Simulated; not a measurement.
Level of theory: DFT PBE, scalar-relativistic, plane waves, PAW. Several structures of Zr5AlN6 were relaxed, and the powder pattern of one of them was computed from 10° to 70° in 2θ (λ = 1.5406 Å; lines under 1 % are left out).

Cu Kα1 powder pattern (kinematic, no thermal factors).
| 2θ (°) | relative intensity |
| --- | --- |
| 13.04 | 6 |
| 19.61 | 2 |
| 26.25 | 1 |
| 27.74 | 2 |
| 28.53 | 4 |
| 30.77 | 5 |
| 32.98 | 3 |
| 34.20 | 100 |
| 39.64 | 64 |
| 39.82 | 30 |
| 40.21 | 1 |
| 41.90 | 1 |
| 43.62 | 2 |
| 44.59 | 1 |
| 49.23 | 1 |
| 52.48 | 3 |
| 57.31 | 20 |
| 57.45 | 39 |
| 61.80 | 1 |
| 66.46 | 1 |
| 67.72 | 1 |
| 68.46 | 29 |
| 68.71 | 14 |

Question: Which structure gives it?
A.

```
Zr Al N
1.0
     3.21291    0.00000    0.00000
     0.00000    3.21291    0.00000
     0.00000    0.00000   13.57040
Zr Al N
5 1 6
Direct
  0.00000 0.00000 0.66302
  0.50000 0.50000 0.82773
  0.00000 0.00000 0.00000
  0.50000 0.50000 0.17227
  0.00000 0.00000 0.33698
  0.50000 0.50000 0.50000
  0.00000 0.00000 0.83314
  0.50000 0.50000 0.00000
  0.00000 0.00000 0.16686
  0.50000 0.50000 0.35142
  0.00000 0.00000 0.50000
  0.50000 0.50000 0.64858
```

B.

```
Zr Al N
1.0
     3.14573    0.00000    0.00000
    -1.57286    2.72428    0.00000
     0.00000    0.00000   16.37257
Zr Al N
5 1 6
Cartesian
  0.0000 1.8162 0.0000
  0.0000 1.8162 5.5110
  0.0000 1.8162 10.8616
  1.5729 0.9081 2.7807
  1.5729 0.9081 13.5919
  1.5729 0.9081 8.1863
  0.0000 0.0000 14.9848
  0.0000 0.0000 4.1448
  0.0000 0.0000 9.4320
  0.0000 0.0000 1.3878
  0.0000 0.0000 6.9405
  0.0000 0.0000 12.2278
```

C.

```
Zr Al N
1.0
     5.45481    0.00000    0.00000
    -2.72741    4.72401    0.00000
     0.00000    0.00000    5.44660
Zr Al N
5 1 6
Cartesian
  2.7274 1.5747 0.0000
  0.0000 3.1493 0.0000
  -0.9038 1.5655 2.7233
  1.8236 3.1585 2.7233
  1.8077 0.0000 2.7233
  0.0000 0.0000 0.0000
  3.6978 0.0000 4.1185
  0.8785 1.5216 4.1185
  -1.8489 3.2024 4.1185
  3.6978 0.0000 1.3281
  0.8785 1.5216 1.3281
  -1.8489 3.2024 1.3281
```

Answer: A. Its strongest line, at 2θ = 34.20°, has d = λ/(2 sin θ) = 2.619 Å and is the (1 0 3) reflection of the conventional P4/mmm cell with a = 3.213 Å, c = 13.570 Å. The others have their strongest lines at 36.8° (B); 36.8° (C).

The cells needn't be stable.
